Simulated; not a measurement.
TiCdO₃: reading a single point

```yaml
crystal:
  lattice:
    - [3.79228, 0.00000, 0.00000]
    - [0.00000, 3.79228, 0.00000]
    - [0.00000, 0.00000, 3.79228]
  atoms:
    - { symbol: Cd, position: [0.00000, 0.00000, 0.00000] }
    - { symbol: Ti, position: [0.50000, 0.50000, 0.50000] }
    - { symbol: O, position: [0.50000, 0.50000, 0.00000] }
    - { symbol: O, position: [0.50000, 0.00000, 0.50000] }
    - { symbol: O, position: [0.00000, 0.50000, 0.50000] }
```

Single point with PBE, no spin polarisation. Cutoff 420 eV, PAW datasets, 7×7×7 Γ-centred k mesh, methfessel-paxton filling (width 0.2025 eV).

**Forces.** The forces vanish by the symmetry of the sites.
**Formation energy.** -2.03 eV an atom against the elements' usual phases (free molecules for gases, crystals otherwise, with no correction for O₂ or N₂), so it is bound against them; other compounds may still compete. Relaxing would lower it.
**Charges.** Bader charges in e: Ti +2.28, Cd +1.34, O -1.20. In the mean Ti gives up most and O takes most.
**Stress.** The pressure is 14.6 GPa (compression positive), so with the atoms held at these fractions the cell would first expand.
**Contacts.** Ti–O at 1.90 Å: least valence density 0.81 e/Å³ and ELF 0.22 there. Cd–O at 2.68 Å: least valence density 0.17 e/Å³ and ELF 0.07 there. These are pseudo-fields; inside the PAW spheres they differ from the all-electron ones.
**Band edges.** Within 0.7 eV of the edges, the states project mainly on O p (97 %) below the gap and on Cd s (60 %) and O s (19 %) above it.
**Electronic structure.** The gap is 0.19 eV, indirect (the least direct gap found is 0.82 eV).

Origin: a known structure type with other elements, at an estimated volume, so it need not be a known compound. Caveats: wide smearing; the gap is not wide against the smearing.

The run behind this (5 atoms in its input) took 29 s of wall time on one thread (processor not recorded). The program was a development build.
